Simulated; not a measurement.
The system is MoP.

```
CELL_PARAMETERS angstrom
0.00000 2.65266 2.65266
2.65266 0.00000 2.65266
2.65266 2.65266 0.00000
ATOMIC_POSITIONS crystal
Mo 0.50000 0.50000 0.50000
P 0.00000 0.00000 0.00000
```

The cell was built by a generator and needn't be a form met in nature.

```yaml
Program: an electronic-structure code
Task: relaxation of cell and atoms
Functional: PBE0
Potentials_or_basis: built-in PAW
Cutoff: "420 eV (not typed: the program's choice for these potentials)"
k_mesh: 5 × 5 × 5
Occupations: fermi-dirac, width 0.05 eV
Spin: no spin polarisation
```

At the start: volume 18.67 Å³/atom.

Task: Where does the relaxation end?

Result: It ends after 6 steps and the volume is 14.72 Å³/atom (-21.2 %); space group Fm-3m (No. 225, to 0.05 Å).

The path:
```tsv
step	energy change (eV)	largest force (eV/Å)	volume (Å³)
1	0.0000	0.0000	37.33
2	-0.7883	0.0000	32.13
3	-0.8767	0.0000	27.96
4	-0.9293	0.0000	29.66
5	-0.9305	0.0000	29.43
6	-0.9294	0.0000	29.43
```

Final structure:
```xyz
2
Lattice="0.0000 2.4506 2.4506 2.4506 0.0000 2.4506 2.4506 2.4506 0.0000" Properties=species:S:1:pos:R:3 pbc="T T T"
Mo    2.4506    2.4506    2.4506
P     0.0000    0.0000    0.0000
```

Caveat: the k mesh is coarse (spacing up to 0.41 Å⁻¹), so the values aren't converged, least of all with exact exchange; the volume moved by over 15 %; the plane-wave basis is chosen anew once the cell has moved, so the energies of steps on either side of that aren't comparable; the PAW data sets come from PBE, with cores solved anew for the run's functional, which leaves a small shift of forces and pressure.

Cost: a run of the PBE0 cell relaxation behind this (2 atoms in its input) took 51 s (wall time) on 2 threads of Arm Neoverse V1, with a peak memory of 0.77 GiB. Command: `dft run input.yaml --threads 2 --pin off --max-ram 5632MiB --backend cpu --events-out ev --progress --plain --runs-dir out`. The host was shared, so the time is rough. The program was a development build.
